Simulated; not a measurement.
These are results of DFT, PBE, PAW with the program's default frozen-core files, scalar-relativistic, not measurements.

Fixed geometries (conventional cell, sites, source; prototypes and MP cells may be hypothetical) and settings:

GeBr2: P-3m1, a = 4.07 Å, b = 4.07 Å, c = 7.28 Å, α = 90.00°, β = 90.00°, γ = 120.00°; Ge 1a (0.000 0.000 0.000), Br 2d (0.333 0.667 0.221); CdI2 type, relaxed by us; 12×12×7 k mesh, smearing 0.05 eV, no spin
GeI2: P-3m1, a = 4.30 Å, b = 4.30 Å, c = 7.77 Å, α = 90.00°, β = 90.00°, γ = 120.00°; Ge 1a (0.000 0.000 0.000), I 2d (0.333 0.667 0.224); CdI2 type, relaxed by us; 10×10×6 k mesh, smearing 0.08 eV, no spin
GeCl2: P-3m1, a = 3.94 Å, b = 3.94 Å, c = 6.79 Å, α = 90.00°, β = 90.00°, γ = 120.00°; Ge 1a (0.000 0.000 0.000), Cl 2d (0.333 0.667 0.216); CdI2 type, relaxed by us; 13×13×7 k mesh, smearing 0.08 eV, no spin
GeF2: P-3m1, a = 3.59 Å, b = 3.59 Å, c = 5.05 Å, α = 90.00°, β = 90.00°, γ = 120.00°; Ge 1a (0.000 0.000 0.000), F 2d (0.333 0.667 0.193); CdI2 type, relaxed by us; 16×16×9 k mesh, smearing 0.05 eV, no spin

Semilocal functionals give too small gaps and can close them; gaps under 0.4 eV may also close off the mesh.

No spin–orbit coupling, which matters for the heavy atoms here.

The table gives the Bader charge on Ge.

| compound | charge | gap |
| --- | --- | --- |
| GeBr2 (P-3m1) | +0.97 e | 2.26 eV |
| GeI2 (P-3m1) | ? | 2.01 eV |
| GeCl2 (P-3m1) | +1.14 e | 2.53 eV |
| GeF2 (P-3m1) | ? | 2.44 eV |

Question: Give the missing entry: row "GeI2 (P-3m1)", column "charge".

Answer: +0.73 e.

Question: Give the missing entry: row "GeF2 (P-3m1)", column "charge".

Answer: +1.52 e.

Timing: 4 timed runs behind this (inputs of 3 atoms) took 22 to 43 s of wall time each, on one thread (processor not recorded). Launch command of the longest: `dft run input.yaml --threads 1 --pin off --max-ram 3072MiB --backend cpu --events-out ev --progress --plain --runs-dir out`. The program was a development build.
